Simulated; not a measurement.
## fluorite-structured LuH2

Method: PBE with spin–orbit coupling; two-component spinors; PAW, 420 eV, 12×12×12 k-mesh, Gaussian smearing of 0.05 eV; PAW files: the program's generated set soft_2.

```
Lu H
1.0
     0.00000    2.50661    2.50661
     2.50661    0.00000    2.50661
     2.50661    2.50661    0.00000
Lu H
1 2
Direct
  0.00000 0.00000 0.00000
  0.25000 0.25000 0.25000
  0.75000 0.75000 0.75000
```

The start was a prototype's sites filled with these elements; the Crystallography Open Database holds the compound in this structure.

The run above is the reference. The same cell was run again with other input settings; several of them aren't fit for production, so the rows show the settings' effect and aren't properties of the material.

| keys changed | outcome | ΔE (meV/atom) | P (GPa) | gap on the mesh (eV) | cell moment (μB) | largest force component (eV/Å) | SCF iterations | rough core-seconds | new warnings |
| --- | --- | --- | --- | --- | --- | --- | --- | --- | --- |
| none (reference) | converged | 0.0 | 0.0 | metal | 0.00 (no moment typed) | 0.000 | – | – | – |
| kpoints.mp_grid.shift: [0.5, 0.5, 0.5]; crystal.symmetry: {"detect": false} | converged | 1.9 | 0.0 | metal | 0.00 (no moment typed) | 0.002 | 10 | 140 | – |
| kpoints.mp_grid.grid: [12, 12, 12] → [6, 6, 6]; scf.eigensolver.kind: "davidson"; basis.ecutrho_ratio: 4 → 12 | converged | 1.4 | 0.0 | metal | 0.00 (no moment typed) | 0.000 | 8 | 2.4 | – |
| scf.eigensolver.kind: "davidson" | converged | 0.0 | 0.0 | metal | 0.00 (no moment typed) | 0.000 | 7 | 6 | – |
| basis.xc_grid: 3; scf.lower_state_search: "light" | converged | 0.0 | 0.0 | metal | 0.00 (no moment typed) | 0.000 | 9 | 7 | – |

These changes also left energy (to 0.1 meV/atom), pressure, gap, moment and forces as in the reference: scf.convergence.dr2_threshold: 1e-06 | scf.mixing.preconditioner: "kerker_dos" | crystal.symmetry: {"detect": false}.

ΔE is the energy with the smearing extrapolated to zero. It is left out where the change alters the Hamiltonian or the spin treatment. The varied runs start from atomic densities (corrected by the program's trained start where that serves), with the default search for lower states unless a row changes it.

(1) What happens with these changes: hamiltonian.dispersion: "d3bjatm"?

Answer:

(1) outcome converged, P (GPa) -2.6, gap on the mesh (eV) metal, cell moment (μB) 0.00 (no moment typed), largest force component (eV/Å) 0.000, SCF iterations 9, rough core-seconds 7.

Changing scf.eigensolver.kind only steers the path to self-consistency, so the energy stays within 0.5 meV/atom.

Changing scf.mixing.preconditioner only steers the path to self-consistency, so the energy stays within 0.5 meV/atom.

The pair part of a dispersion correction pulls inward (a three-body part mostly pushes out), and in metals and ionic crystals with large ions it often overbinds.

1 further run (cut off, refused for memory, with changed atoms or starts, or in doubt) is left out.

Hardware used for the timed runs behind this: 4 threads of AMD EPYC 9R45 (Zen 5). The hosts were shared with other jobs. The program was a development build.
